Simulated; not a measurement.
# Two states of SrMnO2

```
Sr Mn O
1.0
     3.92549   -0.05271    0.04699
    -0.05271    3.62539   -0.04098
     0.04699   -0.04098    3.83009
Sr Mn O
1 1 2
Direct
  0.04725 0.97950 0.96188
  0.47534 0.52861 0.44955
  0.93513 0.43710 0.51184
  0.50441 0.46967 0.97808
```

Level: PBE, with U_eff = 1.67 eV on Mn d (all-electron-ortho-atomic projectors); 420 eV; 5×5×5 (shifted by 0.5, 0.5, 0 steps) mesh; fermi-dirac occupations (width 0.1 eV); the program, fixed geometry.

State A: no moments (no spin polarisation). State B: Mn2 up (collinear spin).

Task: Which state is lower, and how do they differ?

Result: State B is lower by 543.9 meV an atom at zero smearing; in free energy at this smearing B lies -527.5 meV an atom from A.

| state | free energy (meV/atom) | largest moment in a small sphere (μB) | net moment (μB/cell) | gap on mesh (eV) | pressure (GPa) | largest force (eV/Å) |
| --- | --- | --- | --- | --- | --- | --- |
| A | 527.5 | 0.00 | 0.00 | metal | -2.3 | 3.17 |
| B | 0.0 | 2.81 | 3.44 | metal | 6.8 | 2.79 |

Origin: a cell with a point defect, so it need not be a known compound. Caveats: another magnetic order, which this cell may not hold, can open a gap; the k mesh is coarse if the cell is a metal; atoms or cell far from equilibrium; odd electron count without spin polarisation, so a magnetic state may lie lower.

Cost: of two timed runs behind this (inputs of 4 atoms), the shorter took 52 s of wall time and the longer 67 s, on one thread of Arm Neoverse V1. Launch command: `dft run input.yaml --threads 1 --pin off --max-ram 2560MiB --backend cpu --events-out ev --progress --plain --runs-dir out`. The hosts were shared, and the program was a development build.
